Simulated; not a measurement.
Theory: DFT PBE, scalar-relativistic, plane waves, PAW, and for the lanthanide a 4f-in-core norm-conserving potential. All cells share a 630 eV cutoff and Γ-centred k meshes spaced at most about 0.3 Å⁻¹ (about 0.25 or finer for metals, 2π included). No spin polarisation in the final relaxations.

Temperature and zero-point effects are left out.

Two relaxed structures of Dy2Be3O:

A.

```cif
data_structure
_symmetry_space_group_name_H-M 'P4/mmm'
_symmetry_Int_Tables_number 123
_cell_length_a 4.8414
_cell_length_b 4.8414
_cell_length_c 5.8278
_cell_angle_alpha 90.000
_cell_angle_beta 90.000
_cell_angle_gamma 90.000
_cell_volume 136.60
loop_
_atom_site_label
_atom_site_type_symbol
_atom_site_symmetry_multiplicity
_atom_site_Wyckoff_symbol
_atom_site_fract_x
_atom_site_fract_y
_atom_site_fract_z
_atom_site_occupancy
Dy1 Dy 2 f 0.00000 0.50000 0.00000 1
Be1 Be 2 e 0.00000 0.50000 0.50000 1
Be2 Be 1 a 0.00000 0.00000 0.00000 1
O1 O 1 c 0.50000 0.50000 0.00000 1
```

B.

```cif
data_structure
_symmetry_space_group_name_H-M 'P6/mmm'
_symmetry_Int_Tables_number 191
_cell_length_a 4.5440
_cell_length_b 4.5440
_cell_length_c 5.1863
_cell_angle_alpha 90.000
_cell_angle_beta 90.000
_cell_angle_gamma 120.000
_cell_volume 92.74
loop_
_atom_site_label
_atom_site_type_symbol
_atom_site_symmetry_multiplicity
_atom_site_Wyckoff_symbol
_atom_site_fract_x
_atom_site_fract_y
_atom_site_fract_z
_atom_site_occupancy
Dy1 Dy 2 c 0.66667 0.33333 0.00000 1
Be1 Be 3 g 0.50000 0.00000 0.50000 1
O1 O 1 a 0.00000 0.00000 0.00000 1
```

Question: Which is lower in energy, and by how much?

Answer: B is lower, by 189 meV/atom. A has space group P4/mmm (No. 123), 22.8 Å³/atom and no gap on its mesh; B has space group P6/mmm (No. 191), 15.5 Å³/atom and no gap. Counting Be or Dy atoms around O (for each partner element, those within 1.25 times its shortest distance or 1.15 times the sum of covalent radii, where it is the nearest in units of that sum or under 1.3), A has O 4 and B has O 6. The denser one is the lower, and pressure would at first widen the difference. Even the lower one lies +0.35 eV/atom against the reference forms of the elements (uncorrected), so neither is stable at this level. In A, Dy has 2 Be at 2.42 Å, 2 O at 2.42 Å, 2 Be at 2.91 Å and 4 Dy at 3.42 Å; around Be on a site of symmetry mmm lie 2 Dy at 2.91 Å, 4 Be at 3.42 Å, 4 Be at 3.79 Å and 4 O at 3.79 Å; around O lie 4 Dy at 2.42 Å, 4 Be at 3.42 Å and 8 Be at 3.79 Å; 1 more site not described. In B, around Dy lie 3 Dy at 2.62 Å, 3 O at 2.62 Å and 6 Be at 2.91 Å; around Be lie 4 Be at 2.27 Å and 4 Dy at 2.91 Å; around O lie 6 Dy at 2.62 Å. Both come from invented guesses. A third cell relaxed alike, in R-3m, lies 0.99 eV/atom below the lower of the two.

Cells relaxed within their symmetry can be saddle points.

The lanthanide is trivalent by construction, without f bands, f moments or other valences.

Run times: 3 of the runs behind this (PBE cell relaxation; inputs of 6 atoms) took 1.8 to 5.8 min of wall time each, on one thread of Arm Neoverse V1. Launch command: `dft run input.yaml --threads 1 --pin off --max-ram 2560MiB --backend cpu --events-out ev --progress --plain --runs-dir out`. The hosts were shared, so the times are rough. The program was a development build.
